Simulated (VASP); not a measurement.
# CmSi2 (Fm-3m) in VASP: further runs, part 2 of 2

VASP 6.6.1. The steps go on from the part before.

### Step 4. Single point, PBE+U, collinear spin, typed start

This run uses another cell than the first one, of 24.67 Å³/atom, 0.992 times its volume.

File INCAR:

```
SYSTEM = CmSi2
PREC     = Accurate       ! precision mode
ENCUT    = 520            ! plane-wave cutoff, eV
EDIFF    = 1E-7           ! SCF threshold, eV
ISMEAR   = 0              ! smearing method
SIGMA    = 0.05           ! smearing width, eV
LREAL    = .False.        ! projectors in reciprocal space
LASPH    = .True.         ! aspherical terms in the spheres
NELM     = 150            ! most SCF steps
ALGO     = Fast           ! electronic algorithm
ISIF     = 2              ! what is computed and relaxed
LWAVE    = .False.        ! write WAVECAR
LCHARG   = .True.         ! write CHGCAR
ISPIN    = 2              ! spin polarisation
MAGMOM   = 7 0 0          ! initial moments
LORBIT   = 11             ! projections on sites
LMAXMIX  = 6              ! l up to which the mixer works
LDAU     = .True.         ! DFT+U
LDAUTYPE = 2            
LDAUL    = 3 -1           ! shell
LDAUU    = 4 0            ! U, eV
LDAUJ    = 0 0          
LDAUPRINT= 1            
GGA      = PE             ! functional
LELF     = .True.         ! ELF
LVHAR    = .True.       
NBANDS   = 24             ! bands
```

File KPOINTS:

```
Automatic mesh
0
Gamma
  6 6 6
  0 0 0
```

File POSCAR:

```
CmSi2
1.0
    0.0000000000      3.3323659415      3.3323659415
    3.3323659415      0.0000000000      3.3323659415
    3.3323659415      3.3323659415      0.0000000000
Cm Si
1 2
Direct
    0.0000000000      0.0000000000      0.0000000000
    0.2500000000      0.2500000000      0.2500000000
    0.7500000000      0.7500000000      0.7500000000
```

Launch:

```bash
$ cat potpaw_PBE.64/Cm/POTCAR potpaw_PBE.64/Si/POTCAR > POTCAR
$ mpirun -np 1 vasp_std > vasp.out
```

Run time: 1.7 min. Hardware: 1 thread of Intel Xeon Platinum 8559C (Emerald Rapids), shared host; peak memory 0.28 GiB.

Results (log left out):

```
Free energy                                           : -27.2681 eV
Pressure                                              : 0.1 GPa
Band gap on the k mesh                                : none (metal or under the smearing width)
Net moment                                            : 7.03 μB per cell
Site moments                                          : Cm +6.91; Si -0.03 μB
Valence electrons inside the program's atomic spheres : Cm 16.35; Si 1.60
```

Levels at points of the mesh, in eV from the Fermi level:
Spin up:
| k point | band 12 | band 13 | band 14 | band 15 | band 16 | band 17 | band 18 | band 19 | band 20 | band 21 |
| --- | --- | --- | --- | --- | --- | --- | --- | --- | --- | --- |
| (0.00, 0.00, 0.00) | -4.72 | -3.06 | -3.06 | -3.06 | -3.00 | 1.10 | 1.10 | 2.82 | 2.82 | 2.82 |
| (0.50, 0.00, 0.00) | -4.72 | -4.69 | -2.35 | -2.35 | -1.05 | 0.48 | 0.53 | 0.53 | 2.01 | 2.01 |
| (0.50, 0.50, 0.00) | -4.74 | -4.64 | -4.58 | -1.39 | -1.39 | 0.48 | 0.48 | 0.58 | 2.93 | 4.49 |
Spin down:
| k point | band 7 | band 8 | band 9 | band 10 | band 11 | band 12 |
| --- | --- | --- | --- | --- | --- | --- |
| (0.00, 0.00, 0.00) | -2.73 | -2.73 | -2.73 | 1.53 | 1.53 | 1.53 |
| (0.50, 0.00, 0.00) | -2.00 | -2.00 | -0.59 | -0.26 | 0.10 | 0.10 |
| (0.50, 0.50, 0.00) | -4.38 | -1.50 | -1.50 | 1.15 | 1.15 | 1.29 |

Eigenvalues of the final occupation matrices:
```csv
site,spin,trace,eigenvalues
site 1 f,1,6.88,0.97 0.98 0.98 0.98 0.99 0.99 0.99
site 1 f,2,0.09,0.01 0.01 0.01 0.01 0.01 0.01 0.03
```

Caveat: the magnetic or orbital state may not be the lowest; spin-orbit coupling is left out, which moves the levels of the heavy elements; the U is typed as a test and isn't derived for this compound. The state reached can hang on the start; a lower one may exist.

### Step 5. Single point, PBE+U, collinear spin, twin_end start

This run uses another cell than the first one, of 25.36 Å³/atom, 1.020 times its volume.

File INCAR:

```
  PREC = Accurate
  ENCUT = 520
  EDIFF = 1E-6
  ISMEAR = 0
  SIGMA = 0.05
  LREAL = False
  LASPH = True
  NELM = 150
  ALGO = Normal
  ISIF = 2
  LWAVE = False
  LCHARG = True
  ISPIN = 2
  MAGMOM = 7.48 -0.02 -0.02
  LORBIT = 11
  LMAXMIX = 6
  LDAU = True
  LDAUTYPE = 2
  LDAUL = 3 -1
  LDAUU = 4 0
  LDAUJ = 0 0
  LDAUPRINT = 1
  GGA = PE
  LELF = True
  LVHAR = True
  NBANDS = 24
```

File KPOINTS:

```
Automatic mesh
0
Gamma
  8 8 8
```

File POSCAR:

```
CmSi2
1.0
    0.0000000000      3.3633744411      3.3633744411
    3.3633744411      0.0000000000      3.3633744411
    3.3633744411      3.3633744411      0.0000000000
Cm Si
1 2
Direct
    0.0000000000      0.0000000000      0.0000000000
    0.2500000000      0.2500000000      0.2500000000
    0.7500000000      0.7500000000      0.7500000000
```

Launch:

```bash
$ cat potpaw_PBE.64/Cm/POTCAR potpaw_PBE.64/Si/POTCAR > POTCAR
$ mpirun -np 1 vasp_std > vasp.out
```

Run time: 2.9 min. Hardware: 1 thread of Intel Xeon Platinum 8559C (Emerald Rapids), shared host; peak memory 0.31 GiB.

It converged, with:

* Free energy: -27.2655 eV
* Pressure: -1.1 GPa
* Band gap on the k mesh: none (metal or under the smearing width)
* Net moment: 7.07 μB per cell
* Site moments: Cm +6.92; Si -0.02 μB
* Valence electrons inside the program's atomic spheres: Cm 16.30; Si 1.59

Levels at points of the mesh, in eV from the Fermi level:
Spin up:
```csv
k point,band 12,band 13,band 14,band 15,band 16,band 17,band 18,band 19,band 20,band 21
"(0.00, 0.00, 0.00)",-4.70,-3.06,-2.90,-2.90,-2.90,1.21,1.21,2.81,2.81,2.81
"(0.50, 0.00, 0.00)",-4.69,-4.66,-2.19,-2.19,-1.01,0.50,0.55,0.55,2.08,2.08
"(0.50, 0.50, 0.00)",-4.71,-4.56,-4.47,-1.33,-1.33,0.55,0.55,0.67,2.97,4.41
```
Spin down:
| k point | band 5 | band 6 | band 7 | band 8 | band 9 | band 10 | band 11 | band 12 | band 13 | band 14 |
| --- | --- | --- | --- | --- | --- | --- | --- | --- | --- | --- |
| (0.00, 0.00, 0.00) | -9.42 | -4.51 | -2.57 | -2.57 | -2.57 | 1.60 | 1.60 | 1.60 | 2.01 | 2.01 |
| (0.50, 0.00, 0.00) | -7.77 | -6.51 | -1.84 | -1.84 | -0.55 | -0.17 | 0.17 | 0.17 | 2.62 | 2.97 |
| (0.50, 0.50, 0.00) | -6.72 | -6.66 | -4.20 | -1.42 | -1.42 | 1.22 | 1.22 | 1.37 | 2.03 | 2.51 |

Eigenvalues of the final occupation matrices:
```
    site  spin  trace                         eigenvalues
site 1 f     1   6.89  0.97 0.98 0.98 0.98 0.99 0.99 0.99
site 1 f     2   0.08  0.01 0.01 0.01 0.01 0.01 0.01 0.02
```

Caveat: the magnetic or orbital state may not be the lowest; spin-orbit coupling is left out, which moves the levels of the heavy elements; the U is typed as a test and isn't derived for this compound.

### Step 6. Summary

| task | spin | cell | k mesh | k mesh for the DOS | occupations for the DOS | gap on the mesh (eV) | pressure (GPa) | moment (μB) |
| --- | --- | --- | --- | --- | --- | --- | --- | --- |
| density of states | collinear, typed start | Fm-3m, 24.87 Å³/atom | 8 × 8 × 8 | 12 × 12 × 12 | tetrahedron | - | - | 7.09 |
| single point | collinear, typed start | Fm-3m, 24.77 Å³/atom | 8 × 8 × 8 | - | - | none | 0.0 | 7.09 |
| single point | collinear, typed start | Fm-3m, 24.67 Å³/atom | 6 × 6 × 6 | - | - | none | 0.1 | 7.03 |
| single point | collinear, twin_end start | Fm-3m, 25.36 Å³/atom | 8 × 8 × 8 | - | - | none | -1.1 | 7.07 |

Alike in all rows: level PBE+U; potentials or basis VASP PAW PBE potentials, release 64 (Cm, Si); Cm f U = 4.0 eV; cutoff (eV) 520; smearing gaussian 0.05 eV.

Every run on the cell as given and a fine mesh finds a metal.

Caveats: the magnetic or orbital state may not be the lowest; spin-orbit coupling is left out, which moves the levels of the heavy elements; the U is typed as a test and isn't derived for this compound; tetrahedron occupations give inexact forces and stress in metals (some runs).

Total energies depend on the potentials used, so only differences within one code and one set of settings carry meaning.
